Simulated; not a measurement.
## How far is this Sn2Pb3S5 from the hull?

All numbers below come from DFT PBE, scalar-relativistic, plane waves, PAW. All cells share a 420 eV cutoff and Γ-centred k meshes spaced at most about 0.3 Å⁻¹ (about 0.25 or finer for metals, 2π included). No spin polarisation.

Formation energies are uncorrected and refer to the elements' standard structures at the same level. The references include grey tin.

These are static total energies at zero pressure. For metals, differences of a few meV/atom aren't resolved. No dispersion correction is applied, so the spacing and binding between layers, chains or molecules are poorly described (SnS Pnma). Spin–orbit coupling, which can matter for Pb, is left out. The reference form of S is held partly by dispersion forces, which this level lacks.

The competitors are the elements and 8 reference phases of this chemical system (from databases or known types: PbS, PbS2, Sn2S3, Sn3Pb, SnPb, SnPb3, SnS, SnS2), relaxed at the same level; other known phases may be missing.

The candidate was reached from: Sn and Pb ordered on rock salt sites.

```cif
data_structure
_symmetry_space_group_name_H-M 'I4/mmm'
_symmetry_Int_Tables_number 139
_cell_length_a 4.2066
_cell_length_b 4.2066
_cell_length_c 29.7505
_cell_angle_alpha 90.000
_cell_angle_beta 90.000
_cell_angle_gamma 90.000
_cell_volume 526.44
loop_
_atom_site_label
_atom_site_type_symbol
_atom_site_symmetry_multiplicity
_atom_site_Wyckoff_symbol
_atom_site_fract_x
_atom_site_fract_y
_atom_site_fract_z
_atom_site_occupancy
Sn1 Sn 4 e 0.50000 0.50000 0.40007 1
Pb1 Pb 4 e 0.50000 0.50000 0.19915 1
Pb2 Pb 2 b 0.50000 0.50000 0.00000 1
S1 S 4 e 0.50000 0.50000 0.30293 1
S2 S 4 e 0.00000 0.00000 0.39956 1
S3 S 2 a 0.00000 0.00000 0.00000 1
```

**Question.** Into what would it decompose?

**Answer.** Its formation energy is -0.490 eV/atom. The lowest competing mixture at this composition is this:

```tsv
phase	space group	source	share of atoms	ΔE_f (eV/atom)
PbS	Fm-3m (No. 225)	COD	0.6000	-0.550
SnS	Pnma (No. 62)	COD	0.4000	-0.457
```

The mixture lies at -0.513 eV/atom, and the candidate lies 23 meV/atom above it. The candidate matches no cell in the subsets of the Crystallography Open Database and the Materials Project at hand. That margin is within the range where metastable phases are often made. Whether it is a true minimum wasn't tested by phonons.
